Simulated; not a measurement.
**Hg2SeO (ordering on zincblende): the band gap by level of theory**

All numbers come from an electronic-structure code. Note: simulated data, non-magnetic, for a generated structure that need not be the stable one.

The cell is an ordered 4-atom cell of Hg2SeO on the zincblende lattice (R3m); cell and atoms were relaxed with r2SCAN. Around O lie 4 Hg at 2.20–2.37 Å; around Se lie 4 Hg at 2.63–2.65 Å; around Hg lie 3 O at 2.37 Å and 1 Se at 2.65 Å; around Hg lie 1 O at 2.20 Å and 3 Se at 2.63 Å.

Space group R3m:H (No. 160). a = 3.971 Å, b = 3.971 Å, c = 20.225 Å, α = 90.00°, β = 90.00°, γ = 120.00°

| atom | site | symmetry | x | y | z |
| --- | --- | --- | --- | --- | --- |
| O | 3a | 3m | 0.6667 | 0.3333 | 0.3329 |
| Se | 3a | 3m | 0.3333 | 0.6667 | 0.1722 |
| Hg | 3a | 3m | 0.3333 | 0.6667 | 0.3033 |
| Hg | 3a | 3m | 0.0000 | 0.0000 | 0.1082 |

Band edges at fixed r2SCAN geometry:

| level | k mesh | gap (eV) | kind | edges | least direct gap (eV) | rough cost |
| --- | --- | --- | --- | --- | --- | --- |
| PBE | 8×8×8 | none (overlap 0.19) | – | – | – | 30 core-seconds |
| PBE+SOC | 8×8×8 | none (overlap 0.19) | – | – | – | 2.4 core-minutes |
| r2SCAN | 8×8×8 | none (overlap 0.16) | – | – | – | 70 core-seconds |

All runs use a smearing of 0.02 eV.
Wave cutoffs: 420 eV, 500 eV (r2SCAN).
Points off the special ones are mesh points or PBE's searched band edges, reused at the other levels.
Costs come from shared machines and give only the order; PBE's includes the band path. The runs had 2 threads of Arm Neoverse V1 (shared host).

r2SCAN gives no gap: the lowest nominally empty band dips 0.16 eV below the top of the last filled one (its bottom at L–Γ (0.75 of the way from L), the top at Γ), so the cell is a metal or semimetal at this level. PBE+SOC gives no gap: the lowest nominally empty band dips 0.19 eV below the top of the last filled one (its bottom at L–Γ (0.70 of the way from L), the top at T), so the cell is a metal or semimetal at this level.

No level opens a gap, but no hybrid is among them, and semilocal functionals can close a real gap.

Only the levels marked +SOC include spin-orbit coupling.
